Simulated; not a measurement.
Theory: DFT PBE, scalar-relativistic, plane waves, PAW. Cutoff 420 eV, Γ-centred meshes of about 0.25 Å⁻¹ or finer for metals and 0.3 Å⁻¹ for insulators (2π included), Gaussian smearing. No spin polarisation.

Relaxed structures of CaAlBrCl3, with energies over the first row. Coordination counts Br or Cl atoms around Al and Ca (for each partner element, those within 1.25 times its shortest distance or 1.15 times the sum of covalent radii, where it is the nearest in units of that sum or under 1.3; a plus sign parts groups by distance over the sum of covalent radii).

| # | form | sites | V (Å³/atom) | coordination | ΔE (meV/atom) |
| --- | --- | --- | --- | --- | --- |
| 1 | Cm | Ca 2a; Al 2a; Br 2a; Cl 2a, 2a, 2a | 30.3 | Ca 6, Al 4 | 0 |
| 2 | P3m1 | Ca 1a; Al 1b; Br 1c; Cl 1c, 1b, 1a | 31.6 | Ca 6, Al 6 | 15 |
| 3 | P4/mmm | Ca 1d; Al 1b; Br 1a; Cl 2e, 1c | 27.2 | Ca 6, Al 2+4 | 68 |

A further structure, relaxed alike:

```
Ca Al Br Cl
1.0
    -2.78928    2.78928    5.22322
     2.78928   -2.78928    5.22322
     2.78928    2.78928   -5.22322
Ca Al Br Cl
1 1 1 3
Direct
  0.00615 0.00615 0.00000
  0.52589 0.52589 0.00000
  0.28219 0.28219 0.00000
  0.02147 0.52146 0.50000
  0.52146 0.02147 0.50000
  0.74786 0.74786 0.00000
```

**Question.** Where does it fall in the ranking, and at what energy?

**Answer.** It is the highest, 101 meV/atom above row 1, with space group I4mm (No. 107) and 27.1 Å³/atom. Counting Br or Cl atoms around Al and Ca, this cell has Ca 6, Al 2+4 and row 1 has Ca 6, Al 4. Ca has 5 Cl at 2.70–2.79 Å and 1 Br at 2.88 Å; Al has 1 Cl at 2.32 Å, 1 Br at 2.55 Å and 4 Cl at 2.79 Å; around Br lie 1 Al at 2.55 Å and 1 Ca at 2.88 Å; Cl on a site of symmetry 2mm has 2 Al at 2.79 Å and 2 Ca at 2.79 Å; 1 more site not described.

The k mesh leaves some 4 meV/atom of noise in the energy of each metallic cell. Weakly bound directions are ill-defined at this level, which has no dispersion term (P3m1), and this can change margins and order among such cells. In Cm, P3m1, P4/mmm, I4mm an odd number of electrons in the primitive cell allows no gap without spin; a larger cell or a magnetic state could open one. With atoms moved at random, row 1 (by 80 meV/atom) fell into a lower structure. Row 2, row 3 and the further cell had no clear such test and can be saddle points.

Wall-clock times, where recorded: PBE cell relaxation (4 runs, 6 atoms), 35 s to 5.6 min each on one thread; PBE phonon run, 26 min on 3 threads. They ran on Arm Neoverse V1. Launch command of the longest: `dft run input.yaml --threads 3 --pin off --max-ram 7680MiB --backend cpu --events-out ev --progress --plain --runs-dir out`. Each time covers all that its run computed. The hosts were shared, and the program was a development build.
